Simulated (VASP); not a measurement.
Input of a VASP 6.6.1 run:

Contents of INCAR:

```
ALGO = Normal
EDIFF = 1E-7
EDIFFG = -0.04
ENCUT = 600
GGA = PE
IBRION = 2
ISIF = 3
ISMEAR = 0
LASPH = True
LCHARG = False
LREAL = False
LWAVE = False
NELM = 100
NSW = 90
PREC = Accurate
SIGMA = 0.1
```

The input KPOINTS:

```
k-points
0
Gamma
  6 6 4
```

The input POSCAR:

```
CaH
1.0
    3.2409558565      0.0000000000      0.0000000000
    0.0000000000      3.2409558565      0.0000000000
    0.0000000000      0.0000000000      7.3846195365
Ca H
2 2
Direct
    0.5000000000      0.5000000000      0.0000000000
    0.5000000000      0.5000000000      0.5000000000
    0.0000000000      0.0000000000      0.6574715115
    0.0000000000      0.0000000000      0.3425284885
```

Potentials or basis: VASP PAW PBE potentials, release 64 (Ca_sv, H).

Run with:

```sh
$ cat potpaw_PBE.64/Ca_sv/POTCAR potpaw_PBE.64/H/POTCAR > POTCAR
$ mpirun -np 1 vasp_std > vasp.out
```

Problem. Predict the relaxed volume.

Solution. 20.11 Å³/atom.

Problem. Predict the space group after relaxing (to 0.05 Å).

Solution. P4/mmm (No. 123).

Problem. Predict the band gap on the k mesh.

Solution. None (metal or under the smearing width).

Problem. What does it give for the relaxed cell?

Solution. a = 3.218 Å, b = 3.218 Å, c = 7.767 Å, α = 90.00°, β = 90.00°, γ = 90.00°.

Forces on the atoms (eV/Å):
```
Ca   0.000  0.000  0.000
Ca   0.000  0.000  0.000
H    0.000  0.000  0.009
H    0.000  0.000 -0.009
```

Time and hardware: the PBE cell relaxation behind this (4 atoms in its input) took 4.8 min (wall time) on one MPI rank of Intel Xeon Platinum 8488C (Sapphire Rapids). The host was shared with other jobs.
